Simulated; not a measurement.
## Competing defect configurations in rocksalt MgO, charge 0

Calculated with an electronic-structure code (density functional theory, PAW, plane waves); no spin–orbit coupling unless a column names it. Supercell O32Mg30Ca2, charge 0, a = 8.429 Å, b = 8.429 Å, c = 8.429 Å, α = 90.00°, β = 90.00°, γ = 90.00°, the single k point (¼, ¼, ¼) without its symmetry partners. All starts hold the same atoms, so total energies compare directly. Each was relaxed with PBEsol in a fixed cell; other functionals are single points on PBEsol atoms.

Starts (places in fractions of the cell):
- start 1: Ca started on a Mg site and Ca started on a Mg site, 2.98 Å apart on the ideal sites at (0.500, 0.500, 0.500; 0.250, 0.250, 0.500)
- start 2: Ca started on a Mg site and Ca started on a Mg site, 4.21 Å apart on the ideal sites at (0.500, 0.500, 0.500; 0.000, 0.500, 0.500)
- start 3: Ca started on a Mg site and Ca started on a Mg site, 7.30 Å apart on the ideal sites at (0.500, 0.500, 0.500; 0.000, 0.000, 0.000)
- start 4: Ca started on a Mg site and Ca started on a Mg site, 5.16 Å apart on the ideal sites at (0.500, 0.500, 0.500; 0.250, 0.250, 0.000)

Question: Which start is likely to end lowest, and by about how much?

Answer: PBEsol: start 4, by 0.01 eV over the next; HSE06: start 4, by 0.01 eV over the next.

```
  start  PBEsol energy above the lowest (eV)  HSE06 energy above the lowest (eV)  moment (μB; PBEsol, HSE06)    nearest atoms at the end (Å)
start 1                                 0.01                                0.01                 0 (no spin)  O 2.19, O 2.19, O 2.21, O 2.21
start 2                                 0.42                                0.46                 0 (no spin)  O 2.11, O 2.11, O 2.22, O 2.22
start 3                                 0.05                                0.06                 0 (no spin)  O 2.20, O 2.20, O 2.20, O 2.20
start 4                                 0.00                                0.00                 0 (no spin)  O 2.21, O 2.21, O 2.21, O 2.21
```

The functionals agree on the lowest. The two lowest structures lie within 0.01 eV by HSE06, inside the errors of such a cell. In start 2 the two lie half a cell apart, so each meets a partner on both sides. By HSE06, against the pair started farthest apart (start 3), the nearest (start 1) lies 0.05 eV lower, and the lowest (start 4) binds by 0.06 eV; the far pair isn't yet free of its partner and images.

Nearest atoms count from the first placed atom, else from the first vacant site. Each end is a point of small forces, not tested as a minimum, and a lower structure may exist that no start reached.

Wall time of the runs with 64 atoms in the input: PBEsol relaxation (4 runs), 23 to 28 s each; HSE06 single point (4 runs), 3.1 to 3.5 min each. They ran on 7 threads of Arm Neoverse V2. Launch command: `dft run in.yaml --threads 7 --pin off --max-ram 13300MiB --runs-dir r --events-out ev --progress --plain`. This isn't a like-for-like benchmark. The hosts were shared, and the program was a development build.
